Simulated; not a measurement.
Level of theory: DFT PBE, scalar-relativistic, plane waves, PAW. Settings: cutoff 420 eV, Γ-centred meshes spaced at most about 0.3 Å⁻¹, and about 0.25 Å⁻¹ or finer for metals (2π included), Gaussian smearing. No spin polarisation.

Temperature and zero-point effects are left out.

Two relaxed structures of Hf2Al3N5:

A.

```yaml
crystal:
  lattice:
    - [-1.53703, 1.53703, 10.63009]
    - [1.53703, -1.53703, 10.63009]
    - [1.53703, 1.53703, -10.63009]
  atoms:
    - { symbol: Hf, position: [0.19823, 0.19823, 0.00000] }
    - { symbol: Hf, position: [0.80177, 0.80177, 0.00000] }
    - { symbol: Al, position: [0.59161, 0.59161, 0.00000] }
    - { symbol: Al, position: [0.40839, 0.40839, 0.00000] }
    - { symbol: Al, position: [0.00000, 0.00000, 0.00000] }
    - { symbol: N, position: [0.68735, 0.68735, 0.00000] }
    - { symbol: N, position: [0.31265, 0.31265, 0.00000] }
    - { symbol: N, position: [0.90839, 0.90839, 0.00000] }
    - { symbol: N, position: [0.50000, 0.50000, 0.00000] }
    - { symbol: N, position: [0.09161, 0.09161, 0.00000] }
```

B.

```yaml
crystal:
  lattice:
    - [-1.48704, 2.17813, 7.66690]
    - [1.48704, -2.17813, 7.66690]
    - [1.48704, 2.17813, -7.66690]
  atoms:
    - { symbol: Hf, position: [0.30048, 0.30048, 0.00000] }
    - { symbol: Hf, position: [0.69952, 0.69952, 0.00000] }
    - { symbol: Al, position: [0.90764, 0.90764, 0.00000] }
    - { symbol: Al, position: [0.50000, 0.50000, 0.00000] }
    - { symbol: Al, position: [0.09236, 0.09236, 0.00000] }
    - { symbol: N, position: [0.81484, 0.31484, 0.50000] }
    - { symbol: N, position: [0.41068, 0.91068, 0.50000] }
    - { symbol: N, position: [0.00000, 0.50000, 0.50000] }
    - { symbol: N, position: [0.58932, 0.08932, 0.50000] }
    - { symbol: N, position: [0.18516, 0.68516, 0.50000] }
```

Question: Which is lower in energy, and by how much?

Answer: A is lower, by 36 meV/atom. A has Hf and Al ordered on rock salt sites, space group I4/mmm (No. 139), 10.0 Å³/atom and no gap on its mesh; B has Hf and Al ordered on rock salt sites, space group Immm (No. 71), 9.9 Å³/atom and no gap. Counting N atoms around Al and Hf (those within 1.25 times the shortest such distance or 1.15 times the sum of covalent radii, 1.27 where that leaves under three; a plus sign parts nearer from farther groups; a slash parts the counts of unlike sites), A has Hf 6, Al 2+4/6 and B has Hf 6, Al 6. Both come from invented guesses.

These runs have no spin–orbit coupling, which can matter for Hf. Cells relaxed within their symmetry can be saddle points.
